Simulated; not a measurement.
This MgCd4S3 structure is the end of a relaxation. The cell was found from a proposed guess, not taken from experiment.

All numbers below come from DFT PBE, scalar-relativistic, plane waves, PAW. Cutoff 420 eV, Γ-centred mesh, Gaussian smearing, no spin polarisation.

```xyz
8
Lattice="4.0662 0.0000 0.0000 -2.0331 3.5214 0.0000 0.0000 0.0000 14.4382" Properties=species:S:1:pos:R:3 pbc="T T T"
Mg    0.0000    2.3476    3.8348
Cd    0.0000    0.0000    0.4511
Cd    2.0331    1.1738    7.2602
Cd    0.0000    0.0000   10.8762
Cd    0.0000    2.3476   13.0445
S     0.0000    0.0000    3.0337
S     0.0000    2.3476    6.2831
S     2.0331    1.1738    9.8073
```

Formation energies are uncorrected and refer to the elements' standard structures at the same level.

Question: What space group does it have?

Answer: P3m1 (No. 156). Conventional cell: a = 4.066 Å, c = 14.438 Å. Around Mg lie 4 S at 2.45–2.48 Å; around Cd on its first site lie 1 S at 2.58 Å and 3 Cd at 2.99 Å; around Cd on its second site lie 4 S at 2.54–2.55 Å; around S on its first site lie 3 Mg at 2.48 Å and 1 Cd at 2.58 Å; 4 more sites not described.

Question: What is its formation energy per atom?

Answer: −0.56 eV/atom.

Question: Is it a metal?

Answer: There is no gap on the 12×12×4 mesh, but valence and conduction bands meet within 0.015 eV, so at this level it has a zero gap rather than a metal's Fermi surface.

The last run used a 12×12×4 mesh (in the run's order of axes) for its 8-atom cell and Gaussian smearing of 0.10 eV. The zero gap may come from the functional, which often closes small gaps, or the cell may be a true semimetal. The reference form of S is held partly by dispersion forces, which this level lacks. A structure relaxed within its symmetry needn't be a true minimum. Another cell of the same search, in P-3m1, lies 24 meV/atom lower, so this cell isn't the stable form at this level.

Run times: 3 of the runs behind this (PBE cell relaxation; inputs of 8 atoms) needed 46 s to 11 min of wall time each, on one thread of Intel Xeon Platinum 8259CL (Skylake/Cascade Lake). Launch command: `dft run input.yaml --threads 1 --pin off --max-ram 2560MiB --backend cpu --events-out ev --progress --plain --runs-dir out`. The hosts were shared with other jobs. The program was a development build.
